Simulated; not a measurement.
Level of theory: DFT PBE, scalar-relativistic, plane waves, PAW. All cells share a 420 eV cutoff and Γ-centred k meshes spaced at most about 0.3 Å⁻¹ (about 0.25 or finer for metals, 2π included). No spin polarisation.

Temperature and zero-point effects are left out.

**Question.** Which of these relaxed structures of YZnC₄N₄ is the lowest in energy?
1.

```xyz
10
Lattice="6.4067 0.0000 0.0000 0.0000 6.4067 0.0000 0.0000 0.0000 6.4067" Properties=species:S:1:pos:R:3 pbc="T T T"
Y     0.0000    0.0000    0.0000
Zn    3.2033    3.2033    3.2033
C     1.3938    1.3938    1.3938
C     1.3938    5.0129    5.0129
C     5.0129    1.3938    5.0129
C     5.0129    5.0129    1.3938
N     2.0703    2.0703    2.0703
N     2.0703    4.3364    4.3364
N     4.3364    2.0703    4.3364
N     4.3364    4.3364    2.0703
```

2.

```xyz
10
Lattice="8.0550 0.0000 0.0000 0.0000 8.0550 0.0000 0.0000 0.0000 3.8855" Properties=species:S:1:pos:R:3 pbc="T T T"
Y     0.0000    0.0000    0.0000
Zn    4.0275    4.0275    0.0000
C     1.7683    6.2867    0.0000
C     6.2867    1.7683    0.0000
C     1.7683    1.7683    0.0000
C     6.2867    6.2867    0.0000
N     2.5936    5.4614    0.0000
N     5.4614    2.5936    0.0000
N     2.5936    2.5936    0.0000
N     5.4614    5.4614    0.0000
```

3.

```xyz
10
Lattice="3.5033 -3.8539 0.0000 3.5033 3.8539 0.0000 0.0000 0.0000 8.2685" Properties=species:S:1:pos:R:3 pbc="T T T"
Y     0.0000    0.0000    0.0000
Zn    3.5033    0.0000    4.1343
C     3.5033    2.1616    6.4891
C     3.5033   -2.1616    1.7794
C     3.5033    2.1616    1.7794
C     3.5033   -2.1616    6.4891
N     3.5033    1.4116    5.5888
N     3.5033   -1.4116    2.6797
N     3.5033    1.4116    2.6797
N     3.5033   -1.4116    5.5888
```

**Answer.** 1. The next of these, cell 2, lies 99 meV/atom higher. Forms: cell 1 P-43m; cell 2 P4/mmm; cell 3 Cmmm. All come from invented guesses. Even the lowest of the cells shown lies +0.19 eV/atom against the elements.

No dispersion correction is applied, so the spacing and binding between layers, chains or molecules are poorly described (Cmmm), and this can change margins and order among such cells. Cells relaxed within their symmetry can be saddle points. Some types were kept out of the candidates beforehand, so the set may lack a known form.
